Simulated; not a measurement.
Level of theory: DFT PBE, scalar-relativistic, plane waves, PAW. Settings: cutoff 420 eV, Γ-centred meshes spaced at most about 0.3 Å⁻¹, and about 0.25 Å⁻¹ or finer for metals (2π included), Gaussian smearing. No spin polarisation in the final relaxations.

All energies are static (0 K, no zero-point motion). All come from trial cells, and lower structures may exist.

Problem. These unrelaxed guesses for Zn₂SiN₂ are each relaxed within their symmetry. Order them by the energy at which they end, lowest first.
A.

Space group P6/mmm (No. 191). a = 4.850 Å, b = 4.850 Å, c = 6.542 Å, α = 90.00°, β = 90.00°, γ = 120.00°
```tsv
atom	site	symmetry	x	y	z
Zn	2d	-6m2	0.3333	0.6667	0.5000
Si	1b	6/mmm	0.0000	0.0000	0.5000
N	2e	6mm	0.0000	0.0000	0.1414
```

B.

Space group R-3m:H (No. 166). a = 4.457 Å, b = 4.457 Å, c = 12.583 Å, α = 90.00°, β = 90.00°, γ = 120.00°
```json
{"atom": "Zn", "site": "6c", "symmetry": "3m", "x": "0.3333", "y": "0.6667", "z": "0.3178"}
{"atom": "Si", "site": "3b", "symmetry": "-3m", "x": "0.3333", "y": "0.6667", "z": "0.1667"}
{"atom": "N", "site": "6c", "symmetry": "3m", "x": "0.0000", "y": "0.0000", "z": "0.1677"}
```

C.

Space group P-3m1 (No. 164). a = 3.358 Å, b = 3.358 Å, c = 5.933 Å, α = 90.00°, β = 90.00°, γ = 120.00°
```tsv
atom	site	symmetry	x	y	z
Zn	2d	3m.	0.6667	0.3333	0.7105
Si	1a	-3m.	0.0000	0.0000	0.0000
N	2d	3m.	0.6667	0.3333	0.3747
```

D.

Space group P-3m1 (No. 164). a = 2.814 Å, b = 2.814 Å, c = 8.054 Å, α = 90.00°, β = 90.00°, γ = 120.00°
| atom | site | symmetry | x | y | z |
| --- | --- | --- | --- | --- | --- |
| Zn | 2d | 3m. | 0.3333 | 0.6667 | 0.6175 |
| Si | 1b | -3m. | 0.0000 | 0.0000 | 0.5000 |
| N | 2d | 3m. | 0.3333 | 0.6667 | 0.2003 |

Solution. B (ends in R-3m, 0 meV/atom), D (ends in P-3m1, 84 meV/atom), A (ends in P6/mmm, 0.56 eV/atom), C (ends in P-3m1, 0.83 eV/atom).

Weakly bound directions are ill-defined at this level, which has no dispersion term (P6/mmm), and this can change margins and order among such cells. A magnetic state wasn't ruled out in cells without spin, among them R-3m, P6/mmm. Cells relaxed within their symmetry can be saddle points. Some types were kept out of the candidates beforehand, so the set may lack a known form.

Cost: 4 of the runs behind this (PBE cell relaxation; inputs of 5 atoms) needed 14 s to 4.5 min of wall time each, on one thread of Arm Neoverse V2. Launch command: `dft run input.yaml --threads 1 --pin off --max-ram 2560MiB --backend cpu --events-out ev --progress --plain --runs-dir out`. The hosts were shared with other jobs. The program was a development build.
